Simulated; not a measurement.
Level of theory: DFT PBE, scalar-relativistic, plane waves, PAW. All cells share a 420 eV cutoff and Γ-centred k meshes spaced at most about 0.3 Å⁻¹ (about 0.25 or finer for metals, 2π included). No spin polarisation.

These are static total energies at zero pressure.

**Question.** Which of these relaxed structures of ZnCd₄S is the lowest in energy?
A. Space group P4/mmm (No. 123), tetragonal, a = 4.451 Å, c = 7.173 Å. Zn is surrounded by 8 Cd at 2.78 Å; Cd is surrounded by 2 Zn at 2.78 Å, 2 S at 2.94 Å and 5 Cd at 3.15–3.33 Å; S is surrounded by 8 Cd at 2.94 Å.
B. Space group F-43m (No. 216), cubic, a = 8.199 Å. Zn has 12 Cd at 3.40 Å and 4 S at 3.55 Å; Cd has 6 Cd at 2.90 Å, 3 Zn at 3.40 Å and 3 S at 3.40 Å; S has 12 Cd at 3.40 Å and 4 Zn at 3.55 Å.

**Answer.** A. The other, B, lies 299 meV/atom higher. Counting Cd or Zn atoms around S (for each partner element, those within 1.25 times its shortest distance or 1.15 times the sum of covalent radii, where it is the nearest in units of that sum or under 1.3; the shortest distance is added where it exceeds 1.18 times the sum of covalent radii): A has S 8 from 2.9 Å; B has S 12 from 3.4 Å. Both come from invented guesses.

Cells relaxed within their symmetry can be saddle points. Some types were kept out of the candidates beforehand, so the set may lack a known form.
